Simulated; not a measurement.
The calculation used DFT PBE, scalar-relativistic, plane waves, PAW. Settings: cutoff 420 eV, Γ-centred meshes spaced at most about 0.3 Å⁻¹, and about 0.25 Å⁻¹ or finer for metals (2π included), Gaussian smearing. No spin polarisation.

These are static total energies at zero pressure.

Question: Which of these relaxed structures of Ca4Si3N is the lowest in energy?
A.

Space group P4mm (No. 99). a = 4.985 Å, b = 4.985 Å, c = 7.421 Å, α = 90.00°, β = 90.00°, γ = 90.00°
```
atom  site  symmetry       x       y       z
  Ca    2c      2mm. 0.5000  0.0000  0.9732
  Ca    2c      2mm. 0.5000  0.0000  0.4535
  Si    1b       4mm  0.5000  0.5000  0.7201
  Si    1a       4mm  0.0000  0.0000  0.1961
  Si    1a       4mm  0.0000  0.0000  0.7373
   N    1b       4mm  0.5000  0.5000  0.4930
```

B.

Space group Pmm2 (No. 25). a = 3.802 Å, b = 10.202 Å, c = 4.637 Å, α = 90.00°, β = 90.00°, γ = 90.00°
| atom | site | symmetry | x | y | z |
| --- | --- | --- | --- | --- | --- |
| Ca | 2g | m.. | 0.0000 | 0.2909 | 0.7601 |
| Ca | 1c | mm2 | 0.5000 | 0.0000 | 0.7557 |
| Ca | 1d | mm2 | 0.5000 | 0.5000 | 0.3358 |
| Si | 2h | m.. | 0.5000 | 0.1794 | 0.2575 |
| Si | 1a | mm2 | 0.0000 | 0.0000 | 0.2535 |
| N | 1b | mm2 | 0.0000 | 0.5000 | 0.6198 |

C.

Space group Pmm2 (No. 25). a = 3.748 Å, b = 4.444 Å, c = 10.279 Å, α = 90.00°, β = 90.00°, γ = 90.00°
```csv
atom,site,symmetry,x,y,z
Ca,1d,mm2,0.5000,0.5000,0.8611
Ca,1b,mm2,0.0000,0.5000,0.1263
Ca,1a,mm2,0.0000,0.0000,0.6661
Ca,1c,mm2,0.5000,0.0000,0.3594
Si,1b,mm2,0.0000,0.5000,0.4322
Si,1d,mm2,0.5000,0.5000,0.5790
Si,1c,mm2,0.5000,0.0000,0.0359
N,1a,mm2,0.0000,0.0000,0.9399
```

Answer: A. The next of these, B, lies 36 meV/atom higher. Counting Ca or Si atoms around N (for each partner element, those within 1.25 times its shortest distance or 1.15 times the sum of covalent radii, where it is the nearest in units of that sum or under 1.3): A has N 5; B has N 4; C has N 9. C holds Si–Si chains (shortest 2.41 Å) (bonds between like non-metal atoms; other contacts aren't counted). All come from invented guesses.

A magnetic state wasn't ruled out in cells without spin, among them P4mm, Pmm2 at 22.5 Å³/atom, Pmm2 at 21.4 Å³/atom. Cells relaxed within their symmetry can be saddle points. Some structure types and database cells were kept out of the candidates from the start, so a known form may be missing.
